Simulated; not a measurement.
**PbC2S2N2: reading a single point**

```
C Pb N S
1.0
     0.00000    4.12086    0.00000
     5.54511   -2.06043    0.00000
     0.60372    0.00000   -6.53271
C Pb N S
2 1 2 2
Direct
  0.25970 0.51940 0.77390
  0.74030 0.48060 0.22610
  0.00000 0.00000 0.00000
  0.35800 0.71600 0.83620
  0.64200 0.28400 0.16380
  0.12690 0.25380 0.67780
  0.87310 0.74620 0.32220
```

Single point with r2SCAN, no spin polarisation. Cutoff 500 eV, PAW datasets, 7×7×4 Γ-centred k mesh, fermi-dirac filling (width 0.1 eV).

Formation energy: 0.41 eV an atom against the elements' usual phases (free molecules for gases, crystals otherwise, with no correction for O₂ or N₂), so at this geometry it isn't bound against them. Relaxing would lower it.
Band edges: Within 0.7 eV of the edges, the states project mainly on S p (53 %), Pb s (20 %) and N p (18 %) below the gap and on Pb p (54 %) and C p (19 %) above it.
Stress: The pressure is 3.7 GPa (compression positive), so with the atoms held at these fractions the cell would first expand; the forces are large, so a full relaxation may end otherwise. The principal stresses -11.8, -1.7, 24.5 GPa differ, so its shape would change too.
Electronic structure: The gap is 1.54 eV, indirect (the least direct gap found is 1.77 eV).

Origin: a known structure type with other elements, at an estimated volume, so it need not be a known compound. Caveats: no spin-orbit coupling, which can shift this gap by tenths of an eV; atoms or cell far from equilibrium.

Run time: the run behind this (7 atoms in its input) needed 3.6 min on one thread (processor not recorded). Launch command: `dft run input.yaml --threads 1 --pin off --max-ram 2560MiB --backend cpu --events-out ev --progress --plain --runs-dir out`. The program was a development build.
